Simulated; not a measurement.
Method: DFT PBE, scalar-relativistic, plane waves, PAW. Settings: cutoff 420 eV, Γ-centred meshes spaced at most about 0.3 Å⁻¹, and about 0.25 Å⁻¹ or finer for metals (2π included), Gaussian smearing. No spin polarisation.

These are static total energies at zero pressure.

Two relaxed structures of ZrAl₃B₃N:

1. Space group P1 (No. 1), triclinic, a = 3.369 Å, b = 5.497 Å, c = 5.756 Å, α = 67.6°, β = 82.8°, γ = 80.3°. Zr has 2 N at 2.17–2.22 Å, 4 B at 2.47–2.69 Å, 2 Al at 2.83–2.86 Å and 5 Al at 3.06–3.28 Å; around Al on its first site lie 1 N at 1.87 Å, 3 B at 2.14–2.22 Å, 1 B at 2.48 Å, 1 B at 2.62 Å, 5 Al at 2.87–3.13 Å, 2 Zr at 3.19–3.28 Å and 2 B at 3.20–3.28 Å; around Al on its second site lie 1 N at 1.89 Å, 3 B at 2.24–2.26 Å, 1 Zr at 2.86 Å, 4 Al at 2.87–3.18 Å, 2 Zr at 3.15–3.19 Å, 1 N at 3.26 Å, 1 B at 3.29 Å and 2 Al at 3.37 Å; around B on its first site lie 1 B at 1.76 Å, 5 Al at 2.17–2.27 Å and 1 Zr at 2.59 Å; around N lie 2 Al at 1.87–1.89 Å and 2 Zr at 2.17–2.22 Å; 3 more sites not described.

2. Space group R3m (No. 160), trigonal, a = 6.854 Å, c = 7.586 Å. Zr has 1 N at 2.24 Å, 3 B at 2.50 Å, 3 B at 2.93 Å and 3 Al at 2.98 Å; Al is surrounded by 1 N at 1.88 Å, 3 B at 2.10–2.15 Å, 2 Al at 2.77 Å and 1 Zr at 2.98 Å; B is surrounded by 2 B at 1.80 Å, 3 Al at 2.10–2.15 Å and 1 Zr at 2.50 Å; N is surrounded by 3 Al at 1.88 Å and 1 Zr at 2.24 Å.

Question: Which is lower in energy, and by how much?

Answer: Cell 1 is lower, by 118 meV/atom. Cell 1 has space group P1 (No. 1), 12.1 Å³/atom and no gap on its mesh; cell 2 has space group R3m (No. 160), 12.9 Å³/atom and no gap. Counting B or N atoms around Al and Zr (for each partner element, those within 1.25 times its shortest distance or 1.15 times the sum of covalent radii, where it is the nearest in units of that sum or under 1.3; a plus sign parts groups by distance over the sum of covalent radii; a slash parts the counts of unlike sites), cell 1 has Zr 6, Al 4/4+1/6 and cell 2 has Zr 4+3, Al 4. Cell 1 and cell 2 both hold B–B units of three or more atoms. The denser one is the lower, and pressure would at first widen the difference. Both come from invented guesses.

Cells relaxed within their symmetry can be saddle points.
